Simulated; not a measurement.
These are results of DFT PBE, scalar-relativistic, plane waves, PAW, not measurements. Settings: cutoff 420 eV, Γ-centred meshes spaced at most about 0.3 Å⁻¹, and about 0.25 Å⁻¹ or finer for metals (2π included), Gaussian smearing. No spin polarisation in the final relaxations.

These are static total energies at zero pressure. All come from trial cells, and lower structures may exist.

Problem. Which of these relaxed structures of HfS5 is the lowest in energy?
A. Space group I4/m (No. 87), tetragonal, a = 6.303 Å, c = 6.116 Å. Hf has 4 S at 2.43 Å and 2 S at 3.06 Å; around S on a site of symmetry m lie 1 S at 2.16 Å, 1 Hf at 2.43 Å and 1 S at 2.58 Å; S on a site of symmetry 4/m is surrounded by 4 S at 2.58 Å and 2 Hf at 3.06 Å.
B. Space group F-43m (No. 216), cubic, a = 7.322 Å. Around Hf lie 16 S at 3.03–3.17 Å; S on a site of symmetry -43m has 12 S at 3.04 Å and 4 Hf at 3.17 Å; S on a site of symmetry 3m has 6 S at 2.55–2.62 Å, 3 Hf at 3.03 Å and 3 S at 3.04 Å.
C. Space group P6/mmm (No. 191), hexagonal, a = 4.812 Å, c = 5.374 Å. Hf has 2 S at 2.69 Å and 12 S at 2.97 Å; around S on a site of symmetry 3m lie 1 S at 2.07 Å, 3 S at 2.78 Å, 3 Hf at 2.97 Å and 4 S at 3.23–3.30 Å; around S on a site of symmetry 6/mmm lie 2 Hf at 2.69 Å and 12 S at 3.23 Å.
D. Space group P6/mmm (No. 191), hexagonal, a = 4.642 Å, c = 7.001 Å. Hf has 6 S at 2.68 Å; around S on a site of symmetry mmm lie 4 S at 2.32 Å; around S on a site of symmetry -6m2 lie 3 Hf at 2.68 Å and 3 S at 2.68 Å.

Solution. A. It has space group I4/m (No. 87); the next, C, with space group P6/mmm (No. 191), lies 32 meV/atom higher. Counting S atoms around Hf (those within 1.25 times the shortest such distance or 1.15 times the sum of covalent radii, 1.27 where that leaves under three; a plus sign parts nearer from farther groups), the lowest has Hf 4+2 and the next has Hf 2+12. The lowest and the next both hold S–S pairs.

No dispersion correction is applied, so the spacing and binding between layers, chains or molecules are poorly described (P6/mmm at 21.8 Å³/atom), and this can change margins and order among such cells. These runs have no spin–orbit coupling, which can matter for Hf. A magnetic state wasn't ruled out in cells without spin, among them P6/mmm at 21.8 Å³/atom. Cells relaxed within their symmetry can be saddle points. Some structure types and database cells were kept out of the candidates from the start, so a known form may be missing.

Timing: 4 of the runs behind this (PBE cell relaxation; inputs of 6 atoms) took 1.8 to 4.3 min of wall time each, on one thread of Intel Xeon at 2.5 GHz (Skylake/Cascade Lake). Launch command: `dft run input.yaml --threads 1 --pin off --max-ram 2560MiB --backend cpu --events-out ev --progress --plain --runs-dir out`. The hosts were shared, so the times are rough. The program was a development build.
